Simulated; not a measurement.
# ZrO2: a closer look at a trial structure, part 2 of 2

Aim: for this structure of ZrO2, compute bands, density of states and charges, tighten the relaxation, compute its phonons and get its elastic tensor.

DFT PBE, scalar-relativistic, plane waves, PAW. Earlier steps stand in the parts before.

### 6 Elastic constants, atoms relaxed

input.yaml reads:

```yaml
crystal:
  lattice:
    - [0.0, 2.5579477472, 2.5579477472]
    - [2.5579477472, 0.0, 2.5579477472]
    - [2.5579477472, 2.5579477472, 0.0]
  atoms:
    - { symbol: Zr, position: [0.0, 0.0, 0.0] }
    - { symbol: O, position: [0.25, 0.25, 0.25] }
    - { symbol: O, position: [0.75, 0.75, 0.75] }
basis:
  ecutwfc: 420
kpoints:
  mp_grid: { grid: [8, 8, 8] }
hamiltonian:
  xc: pbe
scf:
  occupations: { method: fixed }
output:
  forces: true
  stress: true
  eigenvalues: true
elastic:
  mode: relaxed_ion
  stencil: two_point
```

On the command line:

```console
> dft run input.yaml --threads 1 --pin off --max-ram 2048MiB --backend cpu --events-out ev --progress --plain --runs-dir out
```

Standard output:

```text
Warning: RAYON_NUM_THREADS=1 ignored (pool sized by the plan → 1); use --threads N
Engine: dft, aarch64-unknown-linux-gnu
Pseudopotentials: kind: paw
Pseudopotential: Zr, paw, valence charge 12, recommended cutoff 420 eV (normal), Zr.paw
Pseudopotential: O, paw, valence charge 6, recommended cutoff 420 eV (normal), O.paw
Functional definition: PBE
  parameter kappa = 0.804
  parameter beta = 0.06672455060314922
  exchange = pbe_x(kappa = kappa, mu = beta*pi^2/3)
  correlation = pbe_c(beta = beta)
Crystal: 3 atoms, lattice volume = 33.474 Å³
Basis set: ecut = 420 eV, 645 PW (Γ), exchange–correlation on 50×50×50 points (8 copies of the dense FFT grid, shifted against one another)
Bands: 16, of which v1, the nominal top of the filled ones, is band 12 counted from 1 (11 counted from 0)
Symmetry: 48 space group operations
Space group: Fm-3m (ITA 225), of the structure as read, at distance tolerance 3.2e-5 Å
k-points: 29 of 512
Non-local potential: Zr, projectors of the file, l = 0: 3, l = 1: 2, l = 2: 2, l = 3: 2
Non-local potential: O, projectors of the file, l = 0: 2, l = 1: 2, l = 2: 1
PAW form: soft (Blöchl's): semilocal exchange-correlation on the pseudo side does not see the compensation charge
PAW one-centre angular grid: Zr, 590 points (default); XC on 64 Gauss nodes
PAW one-centre angular grid: O, 110 points (default); XC on 64 Gauss nodes
Initial density: superposition of atomic densities (neutral atoms: chi_scale 0, normalization atom), corrected by the library's trained network
Initial wavefunctions: pseudopotential atomic-orbital guess
Functional: x = pbe(κ = 0.804, μ = 0.2195149727645171), c = pbe(β = 0.06672455060314922)
SCF iter   1: F=—  HF=-5323.820952 eV  |F-HF|=—  |Δ(HF+E_count)|=         —  Δρ=2.16e-3  dr2=1.08e-3  ethr=1.77e-3  ⟨swp⟩=4.0  Hψ=2034  notcnv=0  defer=58
preconditioner: auto → none  [insulator: Δε(μ)=3.350 eV  Ē_g=17.156 eV  n_scr=14 (ndim 8)  ℏωp=30.1 eV  f_vac=0.025  ε∞_Penn≈4.1]
SCF iter   2: F=—  HF=-5323.820317 eV  |F-HF|=—  |Δ(HF+E_count)|=   6.35e-4  Δρ=1.47e-3  dr2=5.78e-4  ethr=4.48e-6  ⟨swp⟩=2.0  Hψ=1098  notcnv=0  defer=58
SCF iter   3: F=—  HF=-5323.820200 eV  |F-HF|=—  |Δ(HF+E_count)|=   1.16e-4  Δρ=5.63e-4  dr2=1.92e-5  ethr=2.41e-6  ⟨swp⟩=2.0  Hψ=696  notcnv=0  defer=58
SCF iter   4: F=—  HF=-5323.820352 eV  |F-HF|=—  |Δ(HF+E_count)|=   1.52e-4  Δρ=1.52e-4  dr2=1.46e-6  ethr=7.99e-8  ⟨swp⟩=2.0  Hψ=715  notcnv=0  defer=20
SCF iter   5: F=—  HF=-5323.820359 eV  |F-HF|=—  |Δ(HF+E_count)|=   6.69e-6  Δρ=1.36e-5  dr2=1.61e-8  ethr=6.08e-9  ⟨swp⟩=2.0  Hψ=812  notcnv=0  defer=4
SCF iter   6: F=—  HF=-5323.820359 eV  |F-HF|=—  |Δ(HF+E_count)|=   5.70e-8  Δρ=2.86e-6  dr2=2.03e-9  ethr=6.69e-11  ⟨swp⟩=2.0  Hψ=724  notcnv=0  defer=4
SCF iter   7: F=—  HF=-5323.820359 eV  |F-HF|=—  |Δ(HF+E_count)|=  2.09e-10  Δρ=8.51e-7  dr2=1.47e-10  ethr=8.47e-12  ⟨swp⟩=2.1  Hψ=595  notcnv=0  defer=4
SCF iter   8: F=—  HF=-5323.820359 eV  |F-HF|=—  |Δ(HF+E_count)|=  1.91e-11  Δρ=6.98e-8  dr2=8.32e-13  ethr=6.11e-13 (applied; sched 1.00e-12)  ⟨swp⟩=2.0  Hψ=638  notcnv=0  defer=4
SCF iter   9: F=-5323.820359 eV  HF=-5323.820359 eV  |F-HF|=0.00e0  |Δ(HF+E_count)|=    0.00e0  Δρ=4.97e-9  dr2=3.47e-15  ethr=1.00e-12  ⟨swp⟩=6.7  Hψ=2212  notcnv=0
SCF 1 converged in 9 iterations: F = -5323.820359 eV  dr2 = 3.47e-15
Crystal: 3 atoms, lattice volume = 33.407 Å³
Symmetry: 16 space group operations
k-points: 59 of 512
Initial density: handed on by an earlier stage of this run
Initial wavefunctions: those handed on with the density
iter 1 solved again at ethr=1.44e-7 eV; its pass at ethr=3.10e-3 eV (dr2=3.45e-5 eV) is discarded
SCF iter   1: F=—  HF=-5323.819948 eV  |F-HF|=—  |Δ(HF+E_count)|=         —  Δρ=3.49e-4  dr2=2.94e-5  ethr=1.44e-7  ⟨swp⟩=2.0  Hψ=4882  notcnv=0  defer=114
preconditioner: auto → none  [insulator: Δε(μ)=3.303 eV  Ē_g=17.157 eV  n_scr=14 (ndim 8)  ℏωp=30.1 eV  f_vac=0.025  ε∞_Penn≈4.1]
SCF iter   2: F=—  HF=-5323.820055 eV  |F-HF|=—  |Δ(HF+E_count)|=   1.07e-4  Δρ=2.02e-4  dr2=1.07e-5  ethr=1.23e-7  ⟨swp⟩=2.0  Hψ=1416  notcnv=0  defer=62
SCF iter   3: F=—  HF=-5323.820054 eV  |F-HF|=—  |Δ(HF+E_count)|=   9.67e-7  Δρ=7.51e-5  dr2=1.19e-6  ethr=4.47e-8  ⟨swp⟩=2.0  Hψ=1320  notcnv=0  defer=35
SCF iter   4: F=—  HF=-5323.820054 eV  |F-HF|=—  |Δ(HF+E_count)|=   3.25e-8  Δρ=2.30e-5  dr2=9.25e-8  ethr=4.97e-9  ⟨swp⟩=2.3  Hψ=1337  notcnv=0  defer=7
SCF iter   5: F=—  HF=-5323.820054 eV  |F-HF|=—  |Δ(HF+E_count)|=   6.45e-8  Δρ=2.82e-6  dr2=1.40e-9  ethr=3.85e-10  ⟨swp⟩=2.3  Hψ=1454  notcnv=0  defer=7
SCF iter   6: F=—  HF=-5323.820054 eV  |F-HF|=—  |Δ(HF+E_count)|=   2.29e-9  Δρ=2.14e-7  dr2=9.40e-12  ethr=5.82e-12  ⟨swp⟩=2.1  Hψ=1552  notcnv=0  defer=7
SCF iter   7: F=—  HF=-5323.820054 eV  |F-HF|=—  |Δ(HF+E_count)|=  1.18e-11  Δρ=3.13e-8  dr2=1.39e-13  ethr=3.92e-14 (applied; sched 1.00e-12)  ⟨swp⟩=2.0  Hψ=1567  notcnv=0  defer=7
SCF iter   8: F=-5323.820054 eV  HF=-5323.820054 eV  |F-HF|=1.82e-12  |Δ(HF+E_count)|=    0.00e0  Δρ=2.70e-9  dr2=1.03e-15  ethr=1.00e-12  ⟨swp⟩=4.0  Hψ=3171  notcnv=0
SCF 2 converged in 8 iterations: F = -5323.820054 eV  dr2 = 1.03e-15
Crystal: 3 atoms, lattice volume = 33.541 Å³
iter 1 solved again at ethr=3.76e-10 eV; its pass at ethr=3.10e-3 eV (dr2=9.03e-8 eV) is discarded
SCF iter   1: F=—  HF=-5323.819971 eV  |F-HF|=—  |Δ(HF+E_count)|=         —  Δρ=9.64e-5  dr2=7.73e-8  ethr=3.76e-10  ⟨swp⟩=2.5  Hψ=4773  notcnv=0  defer=61
preconditioner: auto → none  [insulator: Δε(μ)=3.295 eV  Ē_g=17.128 eV  n_scr=14 (ndim 8)  ℏωp=30.1 eV  f_vac=0.025  ε∞_Penn≈4.1]
SCF iter   2: F=—  HF=-5323.820109 eV  |F-HF|=—  |Δ(HF+E_count)|=   1.37e-4  Δρ=4.88e-5  dr2=4.13e-8  ethr=3.22e-10  ⟨swp⟩=2.0  Hψ=1652  notcnv=0  defer=61
SCF iter   3: F=—  HF=-5323.820116 eV  |F-HF|=—  |Δ(HF+E_count)|=   7.41e-6  Δρ=2.28e-5  dr2=2.69e-8  ethr=1.72e-10  ⟨swp⟩=2.0  Hψ=1398  notcnv=0  defer=61
SCF iter   4: F=—  HF=-5323.820118 eV  |F-HF|=—  |Δ(HF+E_count)|=   1.71e-6  Δρ=1.91e-6  dr2=8.03e-10  ethr=1.12e-10  ⟨swp⟩=2.1  Hψ=1253  notcnv=0  defer=61
SCF iter   5: F=—  HF=-5323.820118 eV  |F-HF|=—  |Δ(HF+E_count)|=   4.95e-9  Δρ=1.66e-7  dr2=3.05e-12  ethr=3.35e-12  ⟨swp⟩=2.0  Hψ=1335  notcnv=0  defer=61
SCF iter   6: F=-5323.820118 eV  HF=-5323.820118 eV  |F-HF|=0.00e0  |Δ(HF+E_count)|=  1.46e-11  Δρ=2.03e-8  dr2=5.63e-14  ethr=1.00e-12  ⟨swp⟩=3.4  Hψ=4110  notcnv=0
SCF 3 converged in 6 iterations: F = -5323.820118 eV  dr2 = 5.63e-14
Symmetry: 8 space group operations
k-points: 95 of 512
Initial wavefunctions: pseudopotential atomic-orbital guess (no wavefunctions were taken with the density)
iter 1 solved again at ethr=3.12e-6 eV; its pass at ethr=3.10e-3 eV (dr2=7.50e-4 eV) is discarded
SCF iter   1: F=—  HF=-5323.820471 eV  |F-HF|=—  |Δ(HF+E_count)|=         —  Δρ=1.79e-3  dr2=7.46e-4  ethr=3.12e-6  ⟨swp⟩=2.0  Hψ=9505  notcnv=0  defer=190
preconditioner: auto → none  [insulator: Δε(μ)=3.317 eV  Ē_g=17.142 eV  n_scr=14 (ndim 8)  ℏωp=30.1 eV  f_vac=0.025  ε∞_Penn≈4.1]
SCF iter   2: F=—  HF=-5323.820164 eV  |F-HF|=—  |Δ(HF+E_count)|=   3.07e-4  Δρ=6.47e-4  dr2=7.85e-5  ethr=3.11e-6  ⟨swp⟩=2.5  Hψ=2672  notcnv=0  defer=189
SCF iter   3: F=—  HF=-5323.820243 eV  |F-HF|=—  |Δ(HF+E_count)|=   7.89e-5  Δρ=8.07e-5  dr2=1.07e-6  ethr=3.27e-7  ⟨swp⟩=2.1  Hψ=2647  notcnv=0  defer=1
SCF iter   4: F=—  HF=-5323.820242 eV  |F-HF|=—  |Δ(HF+E_count)|=   9.73e-7  Δρ=2.98e-5  dr2=2.15e-7  ethr=4.47e-9  ⟨swp⟩=2.4  Hψ=2275  notcnv=0
SCF iter   5: F=—  HF=-5323.820242 eV  |F-HF|=—  |Δ(HF+E_count)|=   2.04e-8  Δρ=1.92e-5  dr2=9.44e-8  ethr=8.97e-10  ⟨swp⟩=2.0  Hψ=2265  notcnv=0
SCF iter   6: F=—  HF=-5323.820242 eV  |F-HF|=—  |Δ(HF+E_count)|=   1.66e-8  Δρ=8.13e-6  dr2=1.64e-8  ethr=3.93e-10  ⟨swp⟩=2.0  Hψ=1667  notcnv=0
SCF iter   7: F=—  HF=-5323.820242 eV  |F-HF|=—  |Δ(HF+E_count)|=   3.19e-9  Δρ=1.68e-6  dr2=7.18e-10  ethr=6.82e-11  ⟨swp⟩=2.2  Hψ=2048  notcnv=0
SCF iter   8: F=—  HF=-5323.820242 eV  |F-HF|=—  |Δ(HF+E_count)|=  1.19e-10  Δρ=1.66e-7  dr2=6.67e-12  ethr=2.99e-12  ⟨swp⟩=2.1  Hψ=2085  notcnv=0
SCF iter   9: F=-5323.820242 eV  HF=-5323.820242 eV  |F-HF|=9.09e-13  |Δ(HF+E_count)|=  1.82e-12  Δρ=1.09e-8  dr2=2.27e-14  ethr=1.00e-12  ⟨swp⟩=3.5  Hψ=6638  notcnv=0
SCF 4 converged in 9 iterations: F = -5323.820242 eV  dr2 = 2.27e-14
relax step   1: F+E_penalty+E_count = -5323.82024189 eV  Δ(F+E_penalty+E_count) = +0.000e0 eV  max|allowed force component| = 1.216e-2 eV/Å  Δτ_max = 0.0000 Å  (9 SCF iters, accepted)
iter 1 solved again at ethr=6.48e-9 eV; its pass at ethr=3.10e-3 eV (dr2=1.56e-6 eV) is discarded
SCF iter   1: F=—  HF=-5323.820140 eV  |F-HF|=—  |Δ(HF+E_count)|=         —  Δρ=6.66e-5  dr2=1.55e-6  ethr=6.48e-9  ⟨swp⟩=1.2  Hψ=6648  notcnv=0  defer=11
SCF iter   2: F=—  HF=-5323.820250 eV  |F-HF|=—  |Δ(HF+E_count)|=   1.10e-4  Δρ=2.91e-5  dr2=1.53e-7  ethr=6.46e-9  ⟨swp⟩=3.0  Hψ=2628  notcnv=0  defer=11
SCF iter   3: F=—  HF=-5323.820250 eV  |F-HF|=—  |Δ(HF+E_count)|=   1.77e-8  Δρ=1.62e-5  dr2=6.62e-8  ethr=6.36e-10  ⟨swp⟩=2.0  Hψ=2222  notcnv=0  defer=11
SCF iter   4: F=—  HF=-5323.820250 eV  |F-HF|=—  |Δ(HF+E_count)|=   1.27e-8  Δρ=6.04e-6  dr2=4.64e-9  ethr=2.76e-10  ⟨swp⟩=2.0  Hψ=2117  notcnv=0  defer=11
SCF iter   5: F=—  HF=-5323.820250 eV  |F-HF|=—  |Δ(HF+E_count)|=   1.37e-9  Δρ=1.26e-6  dr2=2.15e-10  ethr=1.93e-11  ⟨swp⟩=2.8  Hψ=2323  notcnv=0  defer=11
SCF iter   6: F=—  HF=-5323.820250 eV  |F-HF|=—  |Δ(HF+E_count)|=  8.00e-11  Δρ=1.17e-7  dr2=1.59e-12  ethr=8.95e-13 (applied; sched 1.00e-12)  ⟨swp⟩=2.3  Hψ=2293  notcnv=0  defer=11
SCF iter   7: F=-5323.820250 eV  HF=-5323.820250 eV  |F-HF|=9.09e-13  |Δ(HF+E_count)|=  2.73e-12  Δρ=1.72e-8  dr2=3.32e-14  ethr=1.00e-12  ⟨swp⟩=2.9  Hψ=6328  notcnv=0
SCF 5 converged in 7 iterations: F = -5323.820250 eV  dr2 = 3.32e-14
relax step   2: F+E_penalty+E_count = -5323.82025018 eV  Δ(F+E_penalty+E_count) = -8.286e-6 eV  max|allowed force component| = 1.002e-3 eV/Å  Δτ_max = 0.0007 Å  (7 SCF iters, accepted)
SCF iter   1: F=—  HF=-5323.820140 eV  |F-HF|=—  |Δ(HF+E_count)|=         —  Δρ=7.59e-6  dr2=1.60e-8  ethr=3.74e-10  ⟨swp⟩=5.1  Hψ=7383  notcnv=0  defer=9
SCF iter   2: F=—  HF=-5323.820250 eV  |F-HF|=—  |Δ(HF+E_count)|=   1.10e-4  Δρ=8.01e-6  dr2=1.95e-8  ethr=6.68e-11  ⟨swp⟩=2.3  Hψ=3445  notcnv=0  defer=12
SCF iter   3: F=—  HF=-5323.820250 eV  |F-HF|=—  |Δ(HF+E_count)|=   4.33e-9  Δρ=2.15e-6  dr2=5.33e-10  ethr=6.68e-11  ⟨swp⟩=2.0  Hψ=2082  notcnv=0  defer=12
SCF iter   4: F=—  HF=-5323.820250 eV  |F-HF|=—  |Δ(HF+E_count)|=  3.87e-10  Δρ=7.98e-7  dr2=7.72e-11  ethr=2.22e-12  ⟨swp⟩=2.9  Hψ=2728  notcnv=0  defer=12
SCF iter   5: F=—  HF=-5323.820250 eV  |F-HF|=—  |Δ(HF+E_count)|=  4.37e-11  Δρ=1.69e-7  dr2=4.28e-12  ethr=3.22e-13 (applied; sched 1.00e-12)  ⟨swp⟩=2.3  Hψ=2392  notcnv=0  defer=12
SCF iter   6: F=—  HF=-5323.820250 eV  |F-HF|=—  |Δ(HF+E_count)|=  9.09e-13  Δρ=4.19e-8  dr2=3.00e-13  ethr=1.78e-14 (applied; sched 1.00e-12)  ⟨swp⟩=3.0  Hψ=2694  notcnv=0  defer=12
SCF iter   7: F=-5323.820250 eV  HF=-5323.820250 eV  |F-HF|=1.82e-12  |Δ(HF+E_count)|=  9.09e-13  Δρ=7.33e-9  dr2=1.03e-14  ethr=1.00e-12  ⟨swp⟩=4.0  Hψ=4926  notcnv=0
SCF 6 converged in 7 iterations: F = -5323.820250 eV  dr2 = 1.03e-14
relax step   3: F+E_penalty+E_count = -5323.82025023 eV  Δ(F+E_penalty+E_count) = -5.661e-8 eV  max|allowed force component| = 1.016e-7 eV/Å  Δτ_max = 0.0001 Å  (7 SCF iters, accepted)
[... 23 lines left out ...]
relax step   1: F+E_penalty+E_count = -5323.82024189 eV  Δ(F+E_penalty+E_count) = +0.000e0 eV  max|allowed force component| = 1.216e-2 eV/Å  Δτ_max = 0.0000 Å  (9 SCF iters, accepted)
iter 1 solved again at ethr=5.54e-9 eV; its pass at ethr=3.10e-3 eV (dr2=1.33e-6 eV) is discarded
SCF iter   1: F=—  HF=-5323.820140 eV  |F-HF|=—  |Δ(HF+E_count)|=         —  Δρ=6.16e-5  dr2=1.32e-6  ethr=5.54e-9  ⟨swp⟩=1.2  Hψ=6648  notcnv=0  defer=10
SCF iter   2: F=—  HF=-5323.820250 eV  |F-HF|=—  |Δ(HF+E_count)|=   1.10e-4  Δρ=2.70e-5  dr2=1.33e-7  ethr=5.52e-9  ⟨swp⟩=2.9  Hψ=2548  notcnv=0  defer=10
SCF iter   3: F=—  HF=-5323.820250 eV  |F-HF|=—  |Δ(HF+E_count)|=   1.64e-8  Δρ=1.59e-5  dr2=6.45e-8  ethr=5.54e-10  ⟨swp⟩=2.0  Hψ=2227  notcnv=0  defer=10
SCF iter   4: F=—  HF=-5323.820250 eV  |F-HF|=—  |Δ(HF+E_count)|=   1.29e-8  Δρ=5.63e-6  dr2=3.75e-9  ethr=2.69e-10  ⟨swp⟩=2.0  Hψ=2110  notcnv=0  defer=10
SCF iter   5: F=—  HF=-5323.820250 eV  |F-HF|=—  |Δ(HF+E_count)|=   1.37e-9  Δρ=1.09e-6  dr2=1.61e-10  ethr=1.56e-11  ⟨swp⟩=2.7  Hψ=2346  notcnv=0  defer=10
SCF iter   6: F=—  HF=-5323.820250 eV  |F-HF|=—  |Δ(HF+E_count)|=  6.09e-11  Δρ=1.07e-7  dr2=1.67e-12  ethr=6.71e-13 (applied; sched 1.00e-12)  ⟨swp⟩=2.3  Hψ=2321  notcnv=0  defer=10
SCF iter   7: F=-5323.820250 eV  HF=-5323.820250 eV  |F-HF|=9.09e-13  |Δ(HF+E_count)|=  1.82e-12  Δρ=1.74e-8  dr2=4.09e-14  ethr=1.00e-12  ⟨swp⟩=2.8  Hψ=6173  notcnv=0
SCF 9 converged in 7 iterations: F = -5323.820250 eV  dr2 = 4.09e-14
relax step   2: F+E_penalty+E_count = -5323.82025023 eV  Δ(F+E_penalty+E_count) = -8.343e-6 eV  max|allowed force component| = 1.235e-6 eV/Å  Δτ_max = 0.0007 Å  (7 SCF iters, accepted)
iter 1 solved again at ethr=3.42e-11 eV; its pass at ethr=3.10e-3 eV (dr2=8.22e-9 eV) is discarded
SCF iter   1: F=—  HF=-5323.820140 eV  |F-HF|=—  |Δ(HF+E_count)|=         —  Δρ=5.75e-6  dr2=7.34e-9  ethr=3.42e-11  ⟨swp⟩=2.5  Hψ=7576  notcnv=0  defer=4
SCF iter   2: F=—  HF=-5323.820250 eV  |F-HF|=—  |Δ(HF+E_count)|=   1.10e-4  Δρ=7.79e-6  dr2=1.91e-8  ethr=3.06e-11  ⟨swp⟩=3.1  Hψ=3619  notcnv=0  defer=4
SCF iter   3: F=—  HF=-5323.820250 eV  |F-HF|=—  |Δ(HF+E_count)|=   4.01e-9  Δρ=2.74e-6  dr2=2.03e-9  ethr=3.06e-11  ⟨swp⟩=2.0  Hψ=2094  notcnv=0  defer=4
SCF iter   4: F=—  HF=-5323.820250 eV  |F-HF|=—  |Δ(HF+E_count)|=  1.01e-10  Δρ=1.57e-6  dr2=5.51e-10  ethr=8.46e-12  ⟨swp⟩=1.3  Hψ=1547  notcnv=0  defer=4
SCF iter   5: F=—  HF=-5323.820250 eV  |F-HF|=—  |Δ(HF+E_count)|=  5.28e-11  Δρ=1.21e-6  dr2=3.31e-10  ethr=2.30e-12  ⟨swp⟩=1.0  Hψ=1520  notcnv=0  defer=4
SCF iter   6: F=—  HF=-5323.820250 eV  |F-HF|=—  |Δ(HF+E_count)|=  4.82e-11  Δρ=6.34e-7  dr2=8.63e-11  ethr=1.38e-12  ⟨swp⟩=1.2  Hψ=1537  notcnv=0  defer=4
SCF iter   7: F=—  HF=-5323.820250 eV  |F-HF|=—  |Δ(HF+E_count)|=  1.27e-11  Δρ=4.07e-7  dr2=3.71e-11  ethr=3.59e-13 (applied; sched 1.00e-12)  ⟨swp⟩=1.0  Hψ=1520  notcnv=0  defer=4
SCF iter   8: F=—  HF=-5323.820250 eV  |F-HF|=—  |Δ(HF+E_count)|=  7.28e-12  Δρ=1.45e-7  dr2=4.54e-12  ethr=1.55e-13 (applied; sched 1.00e-12)  ⟨swp⟩=2.7  Hψ=2112  notcnv=0  defer=4
SCF iter   9: F=—  HF=-5323.820250 eV  |F-HF|=—  |Δ(HF+E_count)|=  1.82e-12  Δρ=5.24e-8  dr2=5.98e-13  ethr=1.89e-14 (applied; sched 1.00e-12)  ⟨swp⟩=2.7  Hψ=2135  notcnv=0  defer=4
SCF iter  10: F=-5323.820250 eV  HF=-5323.820250 eV  |F-HF|=2.73e-12  |Δ(HF+E_count)|=  3.64e-12  Δρ=3.21e-10  dr2=1.43e-17  ethr=1.00e-12  ⟨swp⟩=3.0  Hψ=6037  notcnv=0
SCF 10 converged in 10 iterations: F = -5323.820250 eV  dr2 = 1.43e-17
SCF converged after 9 iterations
Free energy (F): -5323.820359 eV
Harris-Foulkes:  -5323.820359 eV  (|F-HF|=0.00e0)
Internal energy: -5323.820359 eV  (E = F + TS)
E sigma→0 (E₀):  -5323.820359 eV
Fermi energy:    11.906169 eV
--- Per-component energies (eV) ---
  E_band       = -66.667325
  E_kinetic    = 686.587410
  E_local      = -1151.702964  (includes V_loc(G=0)·N_el)
  E_nonlocal   = 171.102824
  E_hartree    = 379.860296
  E_xc         = -311.768144
  E_vxc        = -382.578418  (∫ρ·V_xc dr)
  E_paw        = -3268.711994  (= ΣΔE_a)
  E_vpaw       = -149.801755  (= ΣTr[D̂ρ^β])
  E_aug_tail   = 0.004986  (compensation charges beyond the density's cutoff)
  E_ewald      = -1829.192772
  E_smearing   = -0.000000  (= −TS)
  E_closure    = 0.000000  (closes the sum)
  Σ components = -5323.820359   (vs F -5323.820359, Δ=0.00e0)
--- Forces (eV/Å), atoms counted from 1 ---
  atom   1  Zr    -0.00000000    -0.00000000    -0.00000000
  atom   2  O     -0.00000000    -0.00000000     0.00000000
  atom   3  O     -0.00000000    -0.00000000     0.00000000
  max |Σ_I F_I| component: 4.63e-18 eV/Å
--- Stress (GPa, compression-positive) ---
       -0.005785      -0.000000      -0.000000
       -0.000000      -0.005785       0.000000
       -0.000000      -0.000000      -0.005785
  P = ⅓ Tr σ = -0.0058 GPa (-0.058 kbar)
--- Band table (eV; the first three rows and the last of 29) ---
  k-point 0: bands = ["-36.2478", "-14.0648", "-14.0648", "-14.0648", "-6.2189", "-3.7143", "6.7627", "6.7627", "6.7627", "11.3785", "11.3785", "11.3785", "15.2232", "15.2232", "18.3730", "21.0867"]
  k-point 1: bands = ["-36.2415", "-14.1682", "-14.0745", "-14.0745", "-6.0111", "-3.8647", "6.9101", "6.9101", "7.1691", "11.0123", "11.1061", "11.1061", "15.4987", "15.4987", "18.8425", "20.5874"]
  k-point 2: bands = ["-36.2263", "-14.4023", "-14.0978", "-14.0978", "-5.5592", "-4.1396", "7.2730", "7.2730", "8.1320", "10.2829", "10.6245", "10.6245", "15.8951", "15.8951", "18.6208", "20.4545"]
  k-point 28: bands = ["-36.1903", "-14.5014", "-14.5014", "-14.2317", "-4.5219", "-4.5219", "7.2297", "7.3091", "9.5552", "9.5552", "10.5477", "11.7090", "16.2824", "16.4107", "18.0627", "18.0627"]
--- Elastic constants: 2 strain directions × 2 members + reference (group order 48) ---
  dense FFT box of the reference and of every strained cell: 25×25×25
  strains applied: 11, 23; error gains: componentwise 1.00 (the most a stress slope's error grows in a printed constant), spectral 1.73 (1 for all six strains in a standard setting)
  C = ∂σ_k/∂η_j (tension-positive GPa; Voigt order 11 22 33 23 13 12):
       520.666     94.124     94.124     -0.000      0.000      0.000
        94.124    520.666     94.124      0.000     -0.000      0.000
        94.124     94.124    520.666      0.000      0.000      0.000
         0.000     -0.000     -0.000     61.235      0.000     -0.000
         0.000     -0.000     -0.000      0.000     61.235      0.000
        -0.000      0.000      0.000     -0.000     -0.000     61.235
  reference stress σ⁰ (GPa):      0.006      0.006      0.006     -0.000      0.000      0.000
  C* (energy form; C + prestress term) asymmetry max|C*_kj − C*_jk| = 1.421e-14 GPa — a small one proves nothing (zero by symmetry where the batch's group is 432, −43m or m−3m); a large one is finite-difference/SCF noise where every solve meets its electron count
  moduli (Voigt/Reuss/Hill, GPa): K = 236.30/236.30/236.30   G = 122.05/85.66/103.86   E = 271.75   ν = 0.308
  mechanically stable: yes (min eigenvalue of sym C = 61.24 GPa)
  strain η (Voigt 11):  stress-route row diagonal C_11 = 520.67 GPa, energy-path curvature d²(F+E_count+ΔE)/dδ²/Ω₀ = 522.78 GPa
         δ    σ_11 (GPa)             F (eV)   n_scf  n_hpsi   n_pw
    -2.000e-3      -1.0404       -5323.8200538       8   17585    664   relax 0 steps, max|allowed force component| 3.47e-18 eV/Å
     2.000e-3       1.0422       -5323.8201177       6   15401    666   relax 0 steps, max|allowed force component| 1.73e-18 eV/Å
  strain η (Voigt 23):  stress-route row diagonal C_44 = 61.24 GPa, energy-path curvature d²(F+E_count+ΔE)/dδ²/Ω₀ = 63.50 GPa
         δ    σ_23 (GPa)             F (eV)   n_scf  n_hpsi   n_pw
    -2.000e-3      -0.1225       -5323.8202502      10   31134    666   relax 3 steps, max|allowed force component| 1.02e-7 eV/Å
     2.000e-3       0.1225       -5323.8202502      10   31119    666   relax 2 steps, max|allowed force component| 1.23e-6 eV/Å
```

Wall time 40 s (1 thread of Arm Neoverse N1, shared host); peak memory 0.33 GiB.

What follows for a polycrystal (Hill averages; density 6.113 g/cm³):

| quantity | value |
| --- | --- |
| bulk modulus B | 236.3 GPa |
| shear modulus G | 103.9 GPa |
| B/G | 2.28 |
| universal anisotropy index | 2.12 |
| sound speeds v_l, v_t | 7830, 4122 m/s |
| Debye temperature Θ | 614 K |

Young's modulus by Cartesian direction:

```
direction  E (GPa)
(1, 0, 0)      492
(0, 1, 0)      492
(0, 0, 1)      492
(1, 1, 0)      202
(1, 0, 1)      202
(0, 1, 1)      202
(1, 1, 1)      169
```

### 7 What came out

What follows sums up all 2 parts.

| quantity | value |
| --- | --- |
| gap | 3.32 eV, indirect on the path |
| Bader charges | Zr +2.63, O -1.32 e |
| highest frequency on the q mesh (Γ without the LO field) | 663 cm⁻¹ |
| lowest mode on the q mesh | 220i cm⁻¹ at q = (0.000, -0.500, -0.500) |
| C11, C12, C44 (relaxed-ion) | 521, 94, 61 GPa |
| B, G, E (Hill) (relaxed-ion) | 236, 104, 272 GPa |
| Poisson ratio (relaxed-ion) | 0.31 |
| Debye temperature | 614 K |

What this shows: It has a gap of 3.32 eV, with the valence top at X and the conduction bottom at Γ on the path. Of the projected weight, the top eV of the valence band is O 2p (94 %), and the lowest eV of the conduction band Zr 4d (87 %). By Bader's charges (2.6 e at most) the bonding is polar. The structure is dynamically unstable: at q = (0.00, -0.50, -0.50) a mode is imaginary, 220i cm⁻¹, so a larger cell with that distortion lies lower. It is stable against strain: the least eigenvalue of C is 61 GPa. By Pugh's rule of thumb B/G = 2.28 (over 1.75) points to a ductile solid (a rule drawn from metals; insulators like this are brittle in practice); Young's modulus ranges from about 169 to 492 GPa with direction.
